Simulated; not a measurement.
The calculation used DFT PBE, scalar-relativistic, plane waves, PAW. Settings: cutoff 420 eV, Γ-centred meshes spaced at most about 0.3 Å⁻¹, and about 0.25 Å⁻¹ or finer for metals (2π included), Gaussian smearing. No spin polarisation.

Each guess is relaxed in cell and atoms at zero pressure, on a coarse mesh first where it starts far from rest and then on a converged one. The steps can't lower the symmetry of the start, but it can rise. Energies are static (0 K, no zero-point motion).

Two unrelaxed guesses for HfSnTeS3:

A.

```xyz
6
Lattice="5.9370 0.0000 0.0000 0.0000 4.8399 0.0000 -2.9022 0.0000 5.3280" Properties=species:S:1:pos:R:3 pbc="T T T"
Hf    0.0000    0.0000    0.0000
Sn   -1.4511    2.4199    2.6640
Te    2.9685    2.4199    0.0000
S     0.0455    0.0000    3.4726
S     2.9893    0.0000    1.8554
S     1.5174    2.4199    2.6640
```

B.

```xyz
6
Lattice="5.7817 0.0000 0.0000 -2.8908 5.0071 0.0000 0.0000 0.0000 5.6113" Properties=species:S:1:pos:R:3 pbc="T T T"
Hf    0.0000    3.3381    2.8057
Sn    0.0000    0.0000    0.0000
Te    0.0000    0.0000    2.8057
S    -0.9691    3.8976    0.0000
S     0.0000    2.2191    0.0000
S     0.9690    3.8976    0.0000
```

**Question.** Which guess leads to the lower structure, and by how much?

**Answer.** A ends lower, by 0.67 eV/atom. A: P2/m at 25.5 Å³/atom → Pmmm at 25.9 Å³/atom; B: P-6m2 at 27.1 Å³/atom → P-6m2 at 36.6 Å³/atom. Counting S or Te atoms around Hf and Sn (for each partner element, those within 1.25 times its shortest distance or 1.15 times the sum of covalent radii, where it is the nearest in units of that sum or under 1.3; a plus sign parts groups by distance over the sum of covalent radii), the end of A has Hf 2+4, Sn 6 and the end of B has Hf 6, Sn 5. End of A. Conventional cell: a = 3.881 Å, b = 4.744 Å, c = 8.448 Å. Hf has 2 S at 2.42 Å and 4 Te at 3.06 Å; around Sn lie 2 S at 2.37 Å and 4 S at 2.65 Å; Te has 4 Hf at 3.06 Å; S on a site of symmetry mm2 has 1 Hf at 2.42 Å and 2 Sn at 2.65 Å; 1 more site not described. End of B. Conventional cell: a = 7.077 Å, c = 5.058 Å. Hf has 6 S at 2.99 Å; Sn has 3 S at 2.50 Å and 2 Te at 2.53 Å; Te has 2 Sn at 2.53 Å; S is surrounded by 1 Sn at 2.50 Å, 2 S at 2.75 Å and 2 Hf at 2.99 Å.

Ends held by symmetry can be saddle points. These runs have no spin–orbit coupling, which can matter for Hf and Te.
